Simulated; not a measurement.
**Sc started on a Sr site and Sc started on a Sr site, 7.11 Å apart on the ideal sites in cubic perovskite SrHfO3, 40 atoms, charge 0**

These are results of DFT, PBEsol, PAW, plane waves, not measurements.

Command:

```sh
dft run in.yaml --threads 7 --pin off --max-ram 13300MiB --runs-dir r --events-out ev --progress --plain
```

The input less its lattice and atoms:

```yaml
crystal:
  symmetry: { detect: false }
kpoints:
  mp_grid: { grid: [1, 1, 1], shift: [0.25, 0.25, 0.25] }
hamiltonian:
  xc: pbesol
scf:
  occupations: { method: fermi_dirac, width: 0.01 }
relax:
  f_tol: 0.03
  max_steps: 80
  escape_saddle: false
  adjacent_minimum: "off"
output:
  forces: true
  eigenvalues: true
  populations: true
```

Start:

```
Sc Sr Hf O
1.0
     8.21113    0.00000    0.00000
     0.00000    8.21113    0.00000
     0.00000    0.00000    8.21113
Sc Sr Hf O
2 6 8 24
Direct
  0.99779 0.00075 0.99761
  0.50396 0.49800 0.49979
  0.99608 0.00389 0.50059
  0.00369 0.50001 0.00239
  0.99861 0.49710 0.49903
  0.50056 0.99945 0.99543
  0.49914 0.99988 0.49640
  0.50218 0.49684 0.99917
  0.25015 0.25349 0.25363
  0.25176 0.25332 0.74776
  0.24784 0.75270 0.25149
  0.25373 0.75363 0.75052
  0.75280 0.25160 0.24514
  0.74829 0.24905 0.74821
  0.75198 0.74718 0.24765
  0.74957 0.74909 0.74810
  0.25015 0.25339 0.99337
  0.25569 0.24818 0.49571
  0.25176 0.75218 0.99916
  0.25079 0.75186 0.50402
  0.75254 0.24999 0.00254
  0.75079 0.24803 0.50083
  0.74943 0.74823 0.99779
  0.75265 0.74779 0.50056
  0.99561 0.25143 0.24856
  0.00092 0.25334 0.75312
  0.00115 0.74980 0.25035
  0.99764 0.75233 0.75146
  0.50112 0.24861 0.24781
  0.50037 0.25212 0.74901
  0.50143 0.74906 0.24737
  0.50139 0.74958 0.74735
  0.24888 0.99671 0.24880
  0.25505 0.99736 0.75096
  0.24880 0.50124 0.24749
  0.25159 0.49849 0.75327
  0.75342 0.99953 0.24947
  0.75243 0.00155 0.74804
  0.75336 0.49898 0.24480
  0.74598 0.49991 0.75111
```

Steps:

```json
{"step": "start", "energy less the first (eV)": "0.000", "largest force component (eV/Å)": "1.455"}
{"step": "1", "energy less the first (eV)": "-0.297", "largest force component (eV/Å)": "0.434"}
{"step": "2", "energy less the first (eV)": "-0.382", "largest force component (eV/Å)": "0.369"}
{"step": "3", "energy less the first (eV)": "-0.540", "largest force component (eV/Å)": "0.565"}
{"step": "4", "energy less the first (eV)": "-1.017", "largest force component (eV/Å)": "0.909"}
{"step": "5", "energy less the first (eV)": "-1.765", "largest force component (eV/Å)": "1.123"}
{"step": "6", "energy less the first (eV)": "-2.332", "largest force component (eV/Å)": "0.748"}
{"step": "7", "energy less the first (eV)": "-2.839", "largest force component (eV/Å)": "0.611"}
{"step": "8", "energy less the first (eV)": "-3.482", "largest force component (eV/Å)": "0.526"}
{"step": "9", "energy less the first (eV)": "-4.344", "largest force component (eV/Å)": "0.757"}
{"step": "10", "energy less the first (eV)": "-4.788", "largest force component (eV/Å)": "0.657"}
{"step": "11", "energy less the first (eV)": "-5.122", "largest force component (eV/Å)": "0.176"}
{"step": "12", "energy less the first (eV)": "-5.220", "largest force component (eV/Å)": "0.262"}
{"step": "13", "energy less the first (eV)": "-5.228", "largest force component (eV/Å)": "0.252"}
{"step": "14", "energy less the first (eV)": "-5.262", "largest force component (eV/Å)": "0.120"}
{"step": "15", "energy less the first (eV)": "-5.314", "largest force component (eV/Å)": "0.092"}
{"step": "16", "energy less the first (eV)": "-5.319", "largest force component (eV/Å)": "0.043"}
{"step": "17", "energy less the first (eV)": "-5.320", "largest force component (eV/Å)": "0.017"}
```

A structure on the way, about -0.38 eV from the start:

```xyz
40
Lattice="8.2111 0.0000 0.0000 0.0000 8.2111 0.0000 0.0000 0.0000 8.2111" Properties=species:S:1:pos:R:3 pbc="T T T"
Sc    8.1545    0.0149    8.1184
Sc    4.2606    4.1464    4.2407
Sr    8.1779    8.1977    4.0828
Sr    0.0461    4.0953    8.1903
Sr    8.2039    4.1328    4.1006
Sr    4.0633    8.2089    0.0225
Sr    4.0976    0.0039    4.0660
Sr    4.0887    4.1127    0.0036
Hf    2.0727    2.0683    2.0747
Hf    2.0570    2.0745    6.1732
Hf    2.0424    6.1708    2.0440
Hf    2.0633    6.1855    6.1436
Hf    6.1857    2.0471    2.0161
Hf    6.1576    2.0432    6.1298
Hf    6.1567    6.1470    2.0363
Hf    6.1640    6.1521    6.1530
O     2.0367    2.0295    0.0013
O     2.0976    2.0590    4.1056
O     2.0603    6.1651    8.1988
O     2.0490    6.1561    4.0961
O     6.1886    2.0193    8.1929
O     6.1618    2.0653    4.0930
O     6.1688    6.1859    8.2027
O     6.1568    6.1078    4.1004
O     0.0149    2.0278    2.0334
O     0.0038    2.0579    6.1557
O     8.2095    6.1489    2.0479
O     0.0006    6.1881    6.1818
O     4.1189    2.0539    2.0544
O     4.1132    2.0781    6.1514
O     4.1077    6.1528    2.0672
O     4.1107    6.1347    6.1137
O     2.0422    0.0001    2.0133
O     2.0613    0.0076    6.1680
O     2.0592    4.1040    2.0405
O     2.0548    4.1138    6.1598
O     6.1832    8.2001    2.0568
O     6.2034    8.2089    6.1669
O     6.1671    4.0992    2.0434
O     6.1155    4.1037    6.1128
```

End:

```xyz
40
Lattice="8.2111 0.0000 0.0000 0.0000 8.2111 0.0000 0.0000 0.0000 8.2111" Properties=species:S:1:pos:R:3 pbc="T T T"
Sc    7.6476    0.0562    7.3408
Sc    4.6810    4.0514    4.9643
Sr    0.2012    0.0042    3.8619
Sr    0.0332    4.1130    0.0765
Sr    0.0511    4.1091    4.0292
Sr    4.0657    8.2088    0.0624
Sr    4.0852    8.2054    4.0174
Sr    3.9167    4.1038    0.2299
Hf    2.0594    2.0529    2.0452
Hf    2.0593    2.0539    6.1507
Hf    2.0587    6.1591    2.0451
Hf    2.0590    6.1593    6.1505
Hf    6.1647    2.0549    2.0462
Hf    6.1652    2.0542    6.1522
Hf    6.1642    6.1605    2.0469
Hf    6.1650    6.1594    6.1519
O     1.8631    2.3887    8.1982
O     2.2557    1.7184    4.1025
O     1.8888    5.8228    8.1941
O     2.2292    6.4961    4.1060
O     6.4979    1.6160    0.0074
O     5.8330    2.4932    4.0858
O     6.4738    6.6250    8.2031
O     5.8559    5.6948    4.1013
O     8.2055    2.2088    2.3833
O     0.0119    1.6103    5.9270
O     8.2039    6.0057    2.3604
O     0.0013    6.6058    5.9641
O     4.1248    1.8997    1.7083
O     4.1071    2.4963    6.3760
O     4.1248    6.3127    1.7309
O     4.1172    5.7132    6.3382
O     1.9611    0.0005    1.8392
O     2.4228    0.0029    6.4357
O     2.1547    4.1062    2.2488
O     1.6983    4.1045    5.8641
O     6.2005    0.0023    2.5311
O     5.8730    8.2026    5.9807
O     6.1285    4.1081    1.5613
O     6.4566    4.1169    6.3235
```

The run converged.

Time: 3.1 min of wall time on 7 threads of a Neoverse-V2 processor, on a host shared with other runs; peak host memory 1.4 GiB.

Task: How much energy did the relaxation gain, and which atom moved most?

Result: 5.32 eV in 17 steps, from a start with small random displacements (the gain also holds any tilting of the ideal host); atom 2 (Sc) moved 1.02 Å, the median atom 0.36 Å (drift of the whole cell removed).

The one k point has no symmetry partners, which can distort the end along one axis.
